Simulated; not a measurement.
LaSi₂Ir₂, single run

The input file (plane waves):

```yaml
crystal:
  lattice:
    - [-0.005941, 4.38008, 0.003118]
    - [4.381583, -0.005941, 0.000295]
    - [2.187479, 2.183446, -5.070231]
  atoms:
    - { symbol: Si, position: [0.383306, 0.373069, 0.244891] }
    - { symbol: Si, position: [0.630333, 0.591366, 0.759951] }
    - { symbol: La, position: [0.967002, 0.991667, 0.006849] }
    - { symbol: Ir, position: [0.764919, 0.253681, 0.541276] }
    - { symbol: Ir, position: [0.223328, 0.75255, 0.524997] }
kpoints:
  mp_grid: { grid: [5, 5, 4], shift: [0.0, 0.0, 0.0] }
magnetization:
  spin_polarized: false
scf:
  occupations: { method: tetrahedron }
  max_iter: 60
hamiltonian:
  pseudopotentials: { kind: paw }
  xc: scan0x
basis:
  ecutwfc: 420
output:
  forces: true
  stress: true
  eigenvalues: true
```

Launch command:

```bash
dft run input.yaml --threads 1 --pin off --max-ram 2560MiB --backend cpu --events-out ev --progress --plain --runs-dir out
```

Origin of the cell: a cell with some sites substituted, so it need not be a known compound.

Output:

```
Error: YAML parse error: error: line 21 column 7: hamiltonian.xc: unknown variant `scan0x`, expected one of `lda`, `lda-pw`, `pw92`, `pbe`, `pbesol`, `rpbe`, `revpbe`, `blyp`, `pbe0`, `revpbe0`, `b3lyp`, `b3lyp5`, `hse06`, `wpbeh`, `hiss`, `lc_wpbe`, `cam_b3lyp`, `hf`, `r2scan`, `r2scanh`, `r2scan0`, `r2scan50`
  --> <input>:21:7
   |
19 | hamiltonian:
20 |   pseudopotentials: { kind: paw }
21 |   xc: scan0x
   |       ^ hamiltonian.xc: unknown variant `scan0x`, expected one of `lda`, `lda-pw`, `pw92`, `pbe`, `pbesol`, `rpbe`, `revpbe`, `blyp`, `pbe0`, `revpbe0`, `b3lyp`, `b3lyp5`, `hse06`, `wpbeh`, `hiss`, `lc_wpbe`, `cam_b3lyp`, `hf`, `r2scan`, `r2scanh`, `r2scan0`, `r2scan50`
22 | basis:
23 |   ecutwfc: 420
   |
```

Task: Why did it fail?

Result: It holds an unknown functional: `hamiltonian.xc` typed as scan0x. The program refused the input.

The run behind this (5 atoms in its input) lasted 0.03 s of wall time on one thread of Arm Neoverse N1. The host was shared, and the program was a development build.
